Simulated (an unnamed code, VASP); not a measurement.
# Two plane-wave programs on Mg2Ge

```
Ge Mg
1.0
     0.00000    3.28273    3.28273
     3.28273    0.00000    3.28273
     3.28273    3.28273    0.00000
Ge Mg
1 2
Direct
  0.00000 0.00000 0.00000
  0.25000 0.25000 0.25000
  0.75000 0.75000 0.75000
```

Change from the starting cell: hydrostatic strain +3.1%.

Alike in both runs: task single point; functional r2SCAN; k mesh 8 × 8 × 8; no spin polarisation.

|  | VASP | unnamed code |
| --- | --- | --- |
| version | VASP 6.6.1 | unnamed code |
| potentials or method | VASP PAW PBE potentials, release 64 (Ge_d, Mg) | plane waves, PAW |
| plane-wave cutoff (eV) | 520 | 500 |
| occupations | gaussian, width 0.01 eV | fixed |
| valence electrons in the cell | 18 | 34 |

```csv
,VASP,unnamed code,unnamed code less VASP
gap on the k mesh at the Fermi level (eV),0.50,0.50,+0.002
pressure (GPa),-4.5,-4.3,+0.26
```

The two sets of potentials don't hold the same shells in valence.

Caveats: the PAW data sets were made with another functional, which shifts forces and pressure a little (VASP). A k mesh can miss the band edges.
